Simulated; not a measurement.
The guess for BCl3 was made by a generator: random cell by space group and Wyckoff sites (P31c, No. 159). Lengths were set from tabulated atomic sizes, so they are only a guess.

```
B Cl
1.0
     5.86572    0.00000    0.00000
    -2.93286    5.07986    0.00000
     0.00000    0.00000    7.70862
B Cl
2 6
Direct
  0.33333 0.66667 0.02408
  0.66667 0.33333 0.52408
  0.17934 0.89447 0.31615
  0.10553 0.28486 0.31615
  0.71514 0.82066 0.31615
  0.89447 0.17934 0.81615
  0.28486 0.10553 0.81615
  0.82066 0.71514 0.81615
```

The calculation used an electronic-structure code, DFT PBE, scalar-relativistic, plane waves, PAW. Cutoff 420 eV, Gaussian smearing, Γ-centred meshes. Cell and atoms relax first on a coarse mesh, the cell is then made exact in the group found at 0.06 to 0.08 Å, and last on a converged mesh; the steps can't lower the symmetry of their start. No spin polarisation.

A guess keeps its type if space group and coordination stay and the shape of the cell changes little (axis ratios within about 15 %, angles within 6°); the volume may change.

Question: Will the relaxed cell still be of the starting type?

Answer: It doesn't keep its type. The symmetry goes from P31c (No. 159) to P-62c (No. 190). The volume per atom grows by 35.8 %, from 28.7 to 39.0 Å³. The shortest distance goes from 2.53 Å (Cl–Cl) to 1.75 Å (B–Cl). Counting neighbours within 15 % of an atom's shortest distance, the start has B 6, Cl 2 and the end B 3, Cl 1. In detail, at the end around B lie 3 Cl at 1.75 Å; Cl has 1 B at 1.75 Å.

```cif
data_structure
_symmetry_space_group_name_H-M 'P-62c'
_symmetry_Int_Tables_number 190
_cell_length_a 6.6585
_cell_length_b 6.6585
_cell_length_c 8.1229
_cell_angle_alpha 90.000
_cell_angle_beta 90.000
_cell_angle_gamma 120.000
_cell_volume 311.89
loop_
_atom_site_label
_atom_site_type_symbol
_atom_site_symmetry_multiplicity
_atom_site_Wyckoff_symbol
_atom_site_fract_x
_atom_site_fract_y
_atom_site_fract_z
_atom_site_occupancy
B1 B 2 d 0.33333 0.66667 0.75000 1
Cl1 Cl 6 h 0.30161 0.91181 0.75000 1
```

The last run used a 6×6×4 mesh (in the run's order of axes) for its 8-atom cell and Gaussian smearing of 0.02 eV. No dispersion correction is applied, so the spacing and binding between layers, chains or molecules are poorly described. A later test with randomly moved atoms came back to the same energy, though modes that don't fit the test's cell weren't probed.

Of two of the runs behind this (PBE cell relaxation; inputs of 8 atoms), the shorter needed 45 s of wall time and the longer 2.5 min, on one thread of Intel Xeon Platinum 8375C (Ice Lake). Launch command: `dft run input.yaml --threads 1 --pin off --max-ram 2560MiB --backend cpu --events-out ev --progress --plain --runs-dir out`. The hosts were shared with other jobs. The program was a development build.
